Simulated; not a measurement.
**GdSe (rocksalt): zero-pressure volume and bulk modulus with r²SCAN**

An exercise on one series of results from a longer session: the logs are not shown, and one member is left open.

Program: an electronic-structure code. Level of theory: DFT r²SCAN with U = 4 eV on Gd 4f, scalar-relativistic, plane waves, PAW. These are calculated values, not measurements.

1 further run of the same task is left out (set aside as unsound or not needed).

## The system as given

It takes space group Fm-3m (No. 225, cubic). The conventional cell has a = 5.771 Å, b = 5.771 Å, c = 5.771 Å, α = 90.00°, β = 90.00°, γ = 90.00°. Around Gd (site symmetry m-3m) lie 6 Se at 2.89 Å. Around Se (site symmetry m-3m) lie 6 Gd at 2.89 Å.

As a file:

```xyz
2
Lattice="0.0000 2.8855 2.8855 2.8855 0.0000 2.8855 2.8855 2.8855 0.0000" Properties=species:S:1:pos:R:3 pbc="T T T"
Gd    2.8855    2.8855    2.8855
Se    0.0000    0.0000    0.0000
```

An earlier run on this cell at PBE+U (U_eff = 6 eV on Gd 4f) gave 3.14 GPa at 24.025 Å³/atom (8×8×8 mesh), no gap, moments in the atoms' spheres Gd 7.09 μB. The cell is compressed at this level.

The first run:

input.yaml

```yaml
crystal:
  lattice:
    - [0.0, 2.8855003553, 2.8855003553]
    - [2.8855003553, 0.0, 2.8855003553]
    - [2.8855003553, 2.8855003553, 0.0]
  atoms:
    - { symbol: Gd, position: [0.5, 0.5, 0.5], spin: 7.8 }
    - { symbol: Se, position: [0.0, 0.0, 0.0] }
basis:
  ecutwfc: 500
  ecutrho_ratio: 4
kpoints:
  mp_grid: { grid: [8, 8, 8] }
hamiltonian:
  xc: r2scan
  hubbard: { sites: [{ species: Gd, l: f, u_eff: 4.0 }] }
scf:
  occupations: { method: gaussian, width: 0.05 }
  lower_state_search: "off"
output:
  forces: true
  stress: true
  eigenvalues: true
  populations: true
  hubbard: { sites: [{ species: Gd, l: f }] }
magnetization:
  spin_polarized: true
checkpoint:
  read: start.run
  write: ck
  compress: false
  write_wavefunctions: false
  write_every: 100000
```

start.run holds the state of a PBE+U run on this cell.

Run with:

```bash
> dft run input.yaml --threads 4 --pin off --max-ram 6144MiB --backend cpu --events-out ev --progress --plain --runs-dir out
```

Among the steps run: At the given cell; Stepping to 24.452 Å³/atom; Stepping to 24.790 Å³/atom; Volume × 0.98 of the new zero; Volume × 1.02 of the new zero; Volume × 0.96 of the new zero; Volume × 1.04 of the new zero.

One table of the session follows, with a row left open; its other results are not shown here.

It belongs to the step «Energy and pressure against volume». 

```
volume (Å³/atom)  energy (meV/atom)  pressure (GPa)
          23.799              10.44            3.56
          24.294               2.51            1.67
          24.790               0.00            0.05
          25.286                  ?               ?
          25.782               8.14           -2.69
```

**Question.** Estimate the row for volume (Å³/atom) = 25.286.

Worked estimate for «energy (meV/atom)». A straight line through the neighbours (24.790, 0.00) and (25.782, 8.14) gives 0.00 + (8.14 − 0.00) × (25.286 − 24.790) / (25.782 − 24.790) = 4.07; a parabola fitted to 3 rows on both sides gives 1.88.

The run gave: energy (meV/atom): 1.92; pressure (GPa): -1.36. In «energy (meV/atom)» the line misses by +2.15 and the parabola by -0.04.

Caveats from the session: Warnings in the runs' records: filled band counts differ across k points, stability check not made.

Wall-clock times with 2 atoms in the input, where recorded: PBE+U single point, 1.7 s; r2SCAN+U single point (7 runs), 4.2 to 7.6 s each. They ran on 4 threads of Arm Neoverse V2. This isn't a like-for-like benchmark. The hosts were shared with other jobs. The program was a development build.
